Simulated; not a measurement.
Input

```yaml
crystal:
  lattice:
    - [-1.7347219472, 1.7347219472, 1.7347219472]
    - [1.7347219472, -1.7347219472, 1.7347219472]
    - [1.7347219472, 1.7347219472, -1.7347219472]
  atoms:
    - { symbol: Ge, position: [0.0, 0.0, 0.0] }
hamiltonian:
  xc: pbe
  pseudopotentials:
    kind: paw
    paw:
      Ge: "pseudopotentials/Ge.paw"
basis:
  ecutwfc: 420
  fft_grid_basis: typed
kpoints:
  mp_grid: { grid: [15, 15, 15], shift: [0, 0, 0] }
magnetization:
  spin_polarized: false
scf:
  occupations: { method: fermi_dirac, width: 0.1 }
  lower_state_search: "off"
output:
  stress: true
  write_density: true
  write_potential: true
  elf: true
  volumetric_format: npy
```

Output

```
Engine: dft, x86_64-unknown-linux-gnu
Pseudopotentials: kind: paw
Pseudopotential: Ge, paw, valence charge 14, recommended cutoff 420 eV (normal) 
Functional definition: PBE
  parameter kappa = 0.804
  parameter beta = 0.06672455060314922
  exchange = pbe_x(kappa = kappa, mu = beta*pi^2/3)
  correlation = pbe_c(beta = beta)
Crystal: 1 atoms, lattice volume = 20.881 Å³
Basis set: ecut = 420 eV, 381 PW (Γ)
Bands: 11, of which v1, the nominal top of the filled ones, is band 7 counted from 1 (6 counted from 0)
Symmetry: 48 space group operations
Space group: Im-3m (ITA 229), of the structure as read, at distance tolerance 2.8e-5 Å
k-points: 120 of 3375
Non-local potential: Ge, projectors of the file, l = 0: 2, l = 1: 2, l = 2: 3, l = 3: 1
PAW form: soft (Blöchl's): semilocal exchange-correlation on the pseudo side does not see the compensation charge
PAW one-centre angular grid: Ge, 590 points (default); XC on 64 Gauss nodes
Initial density: superposition of atomic densities (neutral atoms: chi_scale 0, normalization atom), corrected by the library's trained network
Initial wavefunctions: pseudopotential atomic-orbital guess
Functional: x = pbe(κ = 0.804, μ = 0.2195149727645171), c = pbe(β = 0.06672455060314922)
SCF iter   1: F=—  HF=-4294.628211 eV  |F-HF|=—  |Δ(HF+E_count)|=         —  Δρ=7.38e-4  dr2=3.19e-5  ethr=1.77e-3  ⟨swp⟩=5.1  Hψ=7359  notcnv=0
SCF iter   2: F=—  HF=-4294.628098 eV  |F-HF|=—  |Δ(HF+E_count)|=   1.14e-4  Δρ=3.65e-4  dr2=1.62e-5  ethr=2.28e-7  ⟨swp⟩=2.1  Hψ=3106  notcnv=0
SCF iter   3: F=—  HF=-4294.628102 eV  |F-HF|=—  |Δ(HF+E_count)|=   4.82e-6  Δρ=2.04e-4  dr2=2.77e-6  ethr=1.16e-7  ⟨swp⟩=2.0  Hψ=2143  notcnv=0
SCF iter   4: F=—  HF=-4294.628108 eV  |F-HF|=—  |Δ(HF+E_count)|=   5.91e-6  Δρ=7.34e-5  dr2=5.26e-7  ethr=1.98e-8  ⟨swp⟩=3.0  Hψ=2206  notcnv=0
SCF iter   5: F=—  HF=-4294.628108 eV  |F-HF|=—  |Δ(HF+E_count)|=   7.90e-8  Δρ=3.81e-5  dr2=2.66e-7  ethr=3.76e-9  ⟨swp⟩=2.0  Hψ=2150  notcnv=0
SCF iter   6: F=-4294.628108 eV  HF=-4294.628108 eV  |F-HF|=4.01e-10  |Δ(HF+E_count)|=   2.96e-7  Δρ=1.19e-6  dr2=2.92e-10  ethr=7.14e-10  ⟨swp⟩=5.2  Hψ=6980  notcnv=0
SCF 1 converged in 6 iterations: F = -4294.628108 eV  dr2 = 2.92e-10
SCF converged after 6 iterations
Free energy (F): -4294.628108 eV
Harris-Foulkes:  -4294.628108 eV  (|F-HF|=4.01e-10)
Internal energy: -4294.607273 eV  (E = F + TS)
E sigma→0 (E₀):  -4294.617691 eV
Entropy (-TS):   -0.020835 eV (-20.835 meV/atom)
Fermi energy:    9.646556 eV
--- Per-component energies (eV) ---
  E_band       = -132.229043
  E_kinetic    = 108.877380
  E_local      = -2207.509800  (includes V_loc(G=0)·N_el)
  E_nonlocal   = 414.517551
  E_hartree    = 960.451777
  E_xc         = -74.945226
  E_vxc        = -63.617639  (∫ρ·V_xc dr)
  E_paw        = -2015.773555  (= ΣΔE_a)
  E_vpaw       = -305.401164  (= ΣTr[D̂ρ^β])
  E_aug_tail   = 0.000240  (compensation charges beyond the density's cutoff)
  E_ewald      = -1480.225639
  E_smearing   = -0.020835  (= −TS)
  E_closure    = 0.000000  (closes the sum)
  Σ components = -4294.628108   (vs F -4294.628108, Δ=0.00e0)
--- Stress (GPa, compression-positive) ---
       -4.348523      -0.000000      -0.000000
       -0.000000      -4.348523      -0.000000
        0.000000      -0.000000      -4.348523
  P = ⅓ Tr σ = -4.3485 GPa (-43.485 kbar)
--- Band table (eV; the first three rows and the last of 120) ---
  k-point 0: bands = ["-15.0828", "-15.0828", "-15.0828", "-15.0194", "-15.0194", "-2.7054", "17.8033", "17.8033", "17.8033", "23.7591", "23.7591"]
  k-point 1: bands = ["-15.0837", "-15.0814", "-15.0785", "-15.0205", "-15.0196", "-2.5974", "16.9778", "17.4381", "17.7120", "23.0669", "23.1381"]
  k-point 2: bands = ["-15.0863", "-15.0779", "-15.0662", "-15.0232", "-15.0199", "-2.2738", "15.0962", "16.6253", "17.4520", "21.8136", "21.9867"]
  k-point 119: bands = ["-15.0919", "-15.0910", "-14.9918", "-14.9918", "-14.9915", "6.1130", "9.2587", "9.3377", "9.3377", "14.1622", "14.5381"]
```

Command:

```sh
dft run input.yaml --threads 1 --pin off --max-ram 3584MiB --backend cpu --events-out ev --progress --plain --runs-dir out
```

On 1 thread of Intel(R) Xeon(R) Platinum 8259CL CPU @ 2.50GHz (Skylake/Cascade Lake) (shared host) this took about 4 s of wall time and 3.5 s of CPU time.
